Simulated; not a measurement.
## Guessed and relaxed cells of BeB2

A trial structure of BeB2 was built thus: random cell by space group and Wyckoff sites (P6/mmm, No. 191). Lengths were set from tabulated atomic sizes, so they are only a guess.

start.cif

```cif
data_structure
_symmetry_space_group_name_H-M 'P 1'
_symmetry_Int_Tables_number 1
_cell_length_a 3.7398
_cell_length_b 3.7398
_cell_length_c 4.2699
_cell_angle_alpha 90.000
_cell_angle_beta 90.000
_cell_angle_gamma 120.000
_cell_volume 51.72
loop_
_atom_site_label
_atom_site_type_symbol
_atom_site_fract_x
_atom_site_fract_y
_atom_site_fract_z
_atom_site_occupancy
Be1 Be 0.33333 0.66667 0.00000 1
Be2 Be 0.66667 0.33333 0.00000 1
B1 B 0.33333 0.66667 0.33787 1
B2 B 0.66667 0.33333 0.33787 1
B3 B 0.66667 0.33333 0.66213 1
B4 B 0.33333 0.66667 0.66213 1
```

Computed with DFT PBE, scalar-relativistic, plane waves, PAW. Cutoff 420 eV, Gaussian smearing, Γ-centred meshes. Cell and atoms relax first on a coarse mesh and then on a finer one. In between, the cell is made exact in the group found at 0.06 Å. In metals the finer mesh still leaves noise of several meV/atom or more. The steps can't lower the symmetry of their start. No spin polarisation.

end.cif

```cif
data_structure
_symmetry_space_group_name_H-M 'P 1'
_symmetry_Int_Tables_number 1
_cell_length_a 3.2639
_cell_length_b 3.2639
_cell_length_c 5.3440
_cell_angle_alpha 90.000
_cell_angle_beta 90.000
_cell_angle_gamma 120.000
_cell_volume 49.30
loop_
_atom_site_label
_atom_site_type_symbol
_atom_site_fract_x
_atom_site_fract_y
_atom_site_fract_z
_atom_site_occupancy
Be1 Be 0.33333 0.66667 0.00000 1
Be2 Be 0.66667 0.33333 0.00000 1
B1 B 0.33333 0.66667 0.33346 1
B2 B 0.66667 0.33333 0.33346 1
B3 B 0.66667 0.33333 0.66654 1
B4 B 0.33333 0.66667 0.66654 1
```

The symmetry stays P6/mmm (No. 191). The volume per atom shrinks by 4.7 %, from 8.6 to 8.2 Å³. The shortest distance goes from 1.38 Å (B–B) to 1.78 Å (B–B). The ratio c/a of the conventional cell changes by a factor of 1.43. The energy falls by about 1.3 eV/atom (the start's value is from the coarse mesh).

```yaml
Volume_per_atom: 8.22 Å³
Density: 2.06 g/cm³
Energy_over_the_elements: +0.88 eV/atom
Gap_on_the_15×15×8_mesh_of_the_6-atom_cell: 0 eV (a metal)
```

Formation energies are uncorrected and refer to the elements' standard structures at the same level. It can't be a ground state, since the elements alone are lower.

The last run used Gaussian smearing of 0.10 eV. A structure relaxed within its symmetry needn't be a true minimum. In all, the 3 runs took 48 s on 1 thread of Arm Neoverse V2, on a shared host.
